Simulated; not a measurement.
The calculation used an electronic-structure code, DFT PBE, scalar-relativistic, plane waves, PAW. Settings: cutoff 420 eV, Γ-centred meshes spaced at most about 0.3 Å⁻¹, and about 0.25 Å⁻¹ or finer for metals (2π included), Gaussian smearing. No spin polarisation.

Each guess is relaxed in cell and atoms at zero pressure, on a coarse mesh first where it starts far from rest and then on a converged one. The steps can't lower the symmetry of the start, but it can rise. Energies are static (0 K, no zero-point motion).

Two unrelaxed guesses for Nb5N:

A.

```
Nb N
1.0
     0.00000    3.58764    3.58764
     3.58764    0.00000    3.58764
     3.58764    3.58764    0.00000
Nb N
5 1
Direct
  0.25000 0.25000 0.25000
  0.62426 0.12721 0.62426
  0.62426 0.62426 0.12721
  0.62426 0.62426 0.62426
  0.12721 0.62426 0.62426
  0.00000 0.00000 0.00000
```

B.

```
Nb N
1.0
     5.23519    0.00000    0.00000
    -2.61759    4.53380    0.00000
     0.00000    0.00000    4.25312
Nb N
5 1
Direct
  0.33333 0.66667 0.00000
  0.66667 0.33333 0.00000
  0.50000 0.00000 0.50000
  0.50000 0.50000 0.50000
  0.00000 0.50000 0.50000
  0.00000 0.00000 0.00000
```

**Question.** Where do they end, and which end is lower?

**Answer.** A ends lower, by 298 meV/atom. A: F-43m at 15.4 Å³/atom → F-43m at 18.0 Å³/atom; B: P6/mmm at 16.8 Å³/atom → P6/mmm at 19.1 Å³/atom. Counting Nb atoms around N (those within 1.25 times the shortest such distance or 1.15 times the sum of covalent radii, 1.27 where that leaves under three; a plus sign parts nearer from farther groups; the shortest distance is added where it exceeds 1.18 times the sum of covalent radii), the end of A has N 16 from 3.1 Å and the end of B has N 6+12 from 2.9 Å. End of A. Conventional cell: a = 7.563 Å. Around Nb on a site of symmetry -43m lie 12 Nb at 3.13 Å and 4 N at 3.27 Å; around Nb on a site of symmetry 3m lie 6 Nb at 2.63–2.71 Å, 3 Nb at 3.13 Å and 3 N at 3.14 Å; N is surrounded by 16 Nb at 3.14–3.27 Å. End of B. Conventional cell: a = 5.045 Å, c = 5.208 Å. Nb on a site of symmetry -6m2 is surrounded by 3 N at 2.91 Å and 9 Nb at 2.91–2.98 Å; around Nb on a site of symmetry mmm lie 4 Nb at 2.52 Å and 4 Nb at 2.98 Å; N has 6 Nb at 2.91 Å and 12 Nb at 3.63 Å.

Ends held by symmetry can be saddle points. Neither end is the lowest form computed: that has space group I4/mmm (No. 139) and lies 1.61 eV/atom below the better end. Even the lowest of the cells shown lies +1.22 eV/atom against the elements. Some structure types and database cells were kept out of the candidates from the start, so a known form may be missing.
